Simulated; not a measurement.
All numbers below come from DFT PBE, scalar-relativistic, plane waves, PAW. Settings: cutoff 420 eV, Γ-centred meshes spaced at most about 0.3 Å⁻¹, and about 0.25 Å⁻¹ or finer for metals (2π included), Gaussian smearing. Spin is collinear in cells that carry moments; the others ran without spin or lost their moments.

All energies are static (0 K, no zero-point motion).

Question: Which of these relaxed structures of Hf2TiO5 is the lowest in energy?
A.
(parallel moments up to 2.5 μB, with smaller opposite ones on O)
```
Hf Ti O
1.0
     6.82671    0.00000    0.00000
    -3.41336    5.91211    0.00000
     0.00000    0.00000    4.12783
Hf Ti O
2 1 5
Direct
  0.33333 0.66667 0.50000
  0.66667 0.33333 0.50000
  0.00000 0.00000 0.00000
  0.50000 0.00000 0.50000
  0.00000 0.50000 0.50000
  0.50000 0.50000 0.50000
  0.33333 0.66667 0.00000
  0.66667 0.33333 0.00000
```

B.
(no moments)
```
Hf Ti O
1.0
     3.72108    0.00000    0.00000
     0.00000    3.72108    0.00000
     0.00000    0.00000    5.81669
Hf Ti O
2 1 5
Direct
  0.50000 0.50000 0.00000
  0.00000 0.00000 0.50000
  0.50000 0.50000 0.50000
  0.50000 0.00000 0.29829
  0.00000 0.50000 0.29829
  0.50000 0.00000 0.70171
  0.00000 0.50000 0.70171
  0.00000 0.00000 0.00000
```

Answer: B. The other, A, lies 0.30 eV/atom higher. Forms: B P4/mmm; A P6/mmm. Counting O atoms around Hf and Ti (those within 1.25 times the shortest such distance or 1.15 times the sum of covalent radii; the shortest distance is added where it is long for a bond; a slash parts the counts of unlike sites): B has Hf 8/12, Ti 8; A has Hf 5, Ti 18 from 3.9 Å. Both come from invented guesses.

These runs have no spin–orbit coupling, which can matter for Hf. In such compounds of Ti a zero gap at this level may well be an artefact, since no Hubbard U is applied. A magnetic state wasn't ruled out in cells without spin, among them P4/mmm. The magnetic state reached may not be the lowest. Cells relaxed within their symmetry can be saddle points. Some types were kept out of the candidates beforehand, so the set may lack a known form.
